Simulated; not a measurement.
Method: r2SCAN, collinear spin; PAW, plane waves to 500 eV, 5×5×8 Γ-centred mesh, fermi-dirac occupations (width 0.1 eV), atoms fixed.

Computed maps in the lattice plane spanned by a (left to right, 4.62 Å, 14 points from zero) and b (bottom to top, 4.62 Å, 14 points from zero), 90° apart, at height 0.000 along c. The fields are smooth PAW ones with compensation charges, not the true ones near nuclei.

Valence density. Digits on a logarithmic scale: 0 up to 0.03 e/Å³, each further digit a factor of 1.6, 9 from 1.3 e/Å³ up:
```
99974212355799
99853224678889
77542235899987
44322246999985
32222246999975
11234445799863
12456655566542
13689975444321
35799996422222
45899996422234
77899985322457
99888764223589
99975532124799
99974311134799
```

Problem. The cell is RhO2. Which atoms lie within 0.2 Å of this plane, and where (fractions of a and b)?

Solution. Rh at (0.00, 0.00), O at (0.30, 0.30), O at (0.70, 0.70). The whole cell:
```xyz
6
Lattice="4.6202 0.0000 0.0000 0.0000 4.6202 0.0000 0.0000 0.0000 3.0371" Properties=species:S:1:pos:R:3 pbc="T T T"
Rh    0.0000    0.0000    0.0000
Rh    2.3101    2.3101    1.5186
O     1.4046    1.4046    0.0000
O     3.2157    3.2157    0.0000
O     3.7147    0.9056    1.5186
O     0.9056    3.7147    1.5186
```

Magnetic state (reached from a saved solution, and it need not be the lowest): Rh1 up, Rh2 up.

Origin: a known structure type with other elements, at an estimated volume, so it need not be a known compound.

Timing: the run behind this (6 atoms in its input) took 60 s of wall time on one thread (processor not recorded). The program was a development build.
